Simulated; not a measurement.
Theory: DFT PBE, scalar-relativistic, plane waves, PAW. All cells share a 420 eV cutoff and Γ-centred k meshes spaced at most about 0.3 Å⁻¹ (about 0.25 or finer for metals, 2π included). No spin polarisation.

These are static total energies at zero pressure.

Compare these two cells of Sn3F, each relaxed at this level.

1.

```
Sn F
1.0
     5.20094    0.00000    0.00000
    -2.60047    4.50415    0.00000
     0.00000    0.00000    7.95328
Sn F
6 2
Direct
  0.00000 0.00000 0.25000
  0.00000 0.00000 0.75000
  0.33333 0.66667 0.54714
  0.66667 0.33333 0.04714
  0.33333 0.66667 0.95286
  0.66667 0.33333 0.45286
  0.33333 0.66667 0.25000
  0.66667 0.33333 0.75000
```

2.

```
Sn F
1.0
     0.00000    3.57934    3.57934
     3.57934    0.00000    3.57934
     3.57934    3.57934    0.00000
Sn F
3 1
Direct
  0.50000 0.50000 0.50000
  0.25000 0.25000 0.25000
  0.75000 0.75000 0.75000
  0.00000 0.00000 0.00000
```

Question: Which would you expect to be lower, and how large is the difference?

Answer: Cell 1 is lower, by 12 meV/atom. Cell 1 has space group P6_3/mmc (No. 194), 23.3 Å³/atom and no gap on its mesh; cell 2 has the BiF3 (D0_3) type, space group Fm-3m (No. 225), 22.9 Å³/atom and no gap. Counting Sn atoms around F (those within 1.25 times the shortest such distance or 1.15 times the sum of covalent radii; a plus sign parts nearer from farther groups; the shortest distance is added where it is long for a bond), cell 1 has F 2 from 2.4 Å and cell 2 has F 8+6 from 3.1 Å. Both come from invented guesses.

The k mesh leaves some 4 meV/atom of noise in the energy of each metallic cell. In Fm-3m an odd number of electrons in the primitive cell allows no gap without spin; a larger cell or a magnetic state could open one. Cells relaxed within their symmetry can be saddle points.
